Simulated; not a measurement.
**YbTl₃ (AuCu3-type structure)**

Method: PBE, scalar-relativistic; no spin polarisation; PAW, 420 eV, 5×3×5 k-mesh, Gaussian smearing of 0.05 eV; PAW files: the program's generated set soft_2.

```
CELL_PARAMETERS angstrom
4.84240 0.00000 0.00000
0.00000 9.68481 0.00000
0.00000 0.00000 4.84240
ATOMIC_POSITIONS crystal
Yb 0.00000 0.00000 0.00000
Tl 0.00000 0.25000 0.50000
Tl 0.50000 0.25000 0.00000
Tl 0.50000 0.00000 0.50000
Yb 0.00000 0.50000 0.00000
Tl 0.00000 0.75000 0.50000
Tl 0.50000 0.75000 0.00000
Tl 0.50000 0.50000 0.50000
```

The compound is reported in the structure type of the start.

The cell above (space group Pm-3m at a tolerance of 0.05 Å) comes from a relaxation within its symmetry on a finer mesh. All atoms were then moved at random (spread 0.15 Å) and the cell was relaxed without symmetry.

Question: What does it relax into?

Answer: It returns: the energy ends within 0.1 meV/atom of the undisturbed cell and space group Pm-3m is found again (tolerance 0.05 Å). The test covers only distortions that fit this cell.

Without a U the 4f levels of Yb lie too near the Fermi level, so their share of the states there, and what hangs on it, is overstated. No spin–orbit coupling, a notable omission for heavy elements. Spin polarisation wasn't allowed in this run, so with an open shell this may not be the ground state. The k-mesh is coarse, so small energy differences aren't converged.

Wall times with 8 atoms in the input, where recorded: PBE single point, 7.6 s; PBE cell relaxation, 4 min. They ran on 2 threads of Arm Neoverse V2. Launch command: `dft run input.yaml --threads 2 --pin off --max-ram 2662MiB --backend cpu --events-out ev --progress --plain --runs-dir out`. Each time covers all that its run computed. The hosts were shared, so the times are rough. The program was a development build.
